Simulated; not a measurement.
# Polymorphs of SnH₂Br₂

Theory: DFT PBE, scalar-relativistic, plane waves, PAW. All cells share a 420 eV cutoff and Γ-centred k meshes spaced at most about 0.3 Å⁻¹ (about 0.25 or finer for metals, 2π included). No spin polarisation.

Formation energies are uncorrected and refer to the elements' standard structures at the same level (H₂ as a molecule). The references include grey tin and crystalline Br.

These are static total energies at zero pressure. Only the structures computed here compete, so a lower one can exist. For metals, differences of a few meV/atom aren't resolved. Weakly bound directions are ill-defined at this level, which has no dispersion term (P-3m1 at 32.5 Å³/atom, P-3m1 at 24.3 Å³/atom, I4/mmm at 19.1 Å³/atom), and this can change margins and order among such cells. Kohn–Sham gaps at this level usually fall short of measured ones. H stands nearly free of neighbours here, and without spin polarisation the energy of such atoms comes out too high. The reference form of Br is held partly by dispersion forces, which this level lacks. With hydrogen, zero-point motion can shift formation energies by some tens of meV/atom.

Invented guesses were relaxed alike, and ends that match in structure were merged. ΔE counts from the first row. Coordination counts Br or H atoms around Sn (for each partner element, those within 1.25 times its shortest distance or 1.15 times the sum of covalent radii, where it is the nearest in units of that sum or under 1.3; the shortest distance is added where it exceeds 1.18 times the sum of covalent radii). The ends were matched against large subsets of the Crystallography Open Database and the Materials Project, so a missing match doesn't prove that a structure is unreported.

```csv
#,reached from,type and space group,atoms,Å³/atom,coordination,ΔE (meV/atom),gap on mesh (eV),in databases,checks
1,Rb2PtC2 type (P-3m1),P-3m1 (No. 164),5,32.5,Sn 6,0,2.14,no match,imaginary modes on a 2×2×1 q mesh (to 130i cm⁻¹)
2,BaGe2Au2 type (I4/mmm),I4/mmm (No. 139),5,20.5,Sn 8,87,2.08,no match,imaginary modes on a 2×2×2 q mesh (to 160i cm⁻¹)
3,CaMg2Bi2 type (P-3m1),P-3m1 (No. 164),5,24.3,Sn 6,952,0.00,no match,-
4,SrGe2Ru2 type (I4/mmm),I4/mmm (No. 139),5,19.1,Sn 8 from 3.7 Å,955,0.00,no match,-
```

The lowest: Space group P-3m1 (No. 164), trigonal, a = 4.387 Å, c = 9.757 Å. Around Sn lie 6 Br at 3.03 Å; H has 1 H at 0.75 Å; Br is surrounded by 3 Sn at 3.03 Å. Its energy over the elements is −0.471 eV/atom. Whether it is stable depends on the other phases of the system, which aren't compared here. An observed structure of this formula, if there is one, may be missing.

```
CELL_PARAMETERS angstrom
4.38741 0.00000 0.00000
-2.19371 3.79961 0.00000
0.00000 0.00000 9.75672
ATOMIC_POSITIONS crystal
Sn 0.00000 0.00000 0.00000
H 0.00000 0.00000 0.46154
H 0.00000 0.00000 0.53846
Br 0.33333 0.66667 0.17053
Br 0.66667 0.33333 0.82947
```

The second: Space group I4/mmm (No. 139), tetragonal, a = 5.229 Å, c = 7.503 Å. Sn has 8 Br at 3.22 Å and 2 H at 3.38 Å; H is surrounded by 1 H at 0.75 Å, 4 Br at 3.01 Å, 1 Sn at 3.38 Å and 4 Br at 3.45 Å; Br is surrounded by 4 H at 3.01 Å, 4 Sn at 3.22 Å and 4 H at 3.45 Å. Counting Br or H atoms around Sn, the first has Sn 6 and the second has Sn 8. The first and the second both hold H–H pairs as short as in free H₂ molecules. Cells relaxed within their symmetry can be saddle points.

```yaml
crystal:
  lattice:
    - [-2.61426, 2.61426, 3.75160]
    - [2.61426, -2.61426, 3.75160]
    - [2.61426, 2.61426, -3.75160]
  atoms:
    - { symbol: Sn, position: [0.00000, 0.00000, 0.00000] }
    - { symbol: H, position: [0.54994, 0.54994, 0.00000] }
    - { symbol: H, position: [0.45006, 0.45006, 0.00000] }
    - { symbol: Br, position: [0.75000, 0.25000, 0.50000] }
    - { symbol: Br, position: [0.25000, 0.75000, 0.50000] }
```

Some candidate types were left out of the draw beforehand, so a known form may be missing.
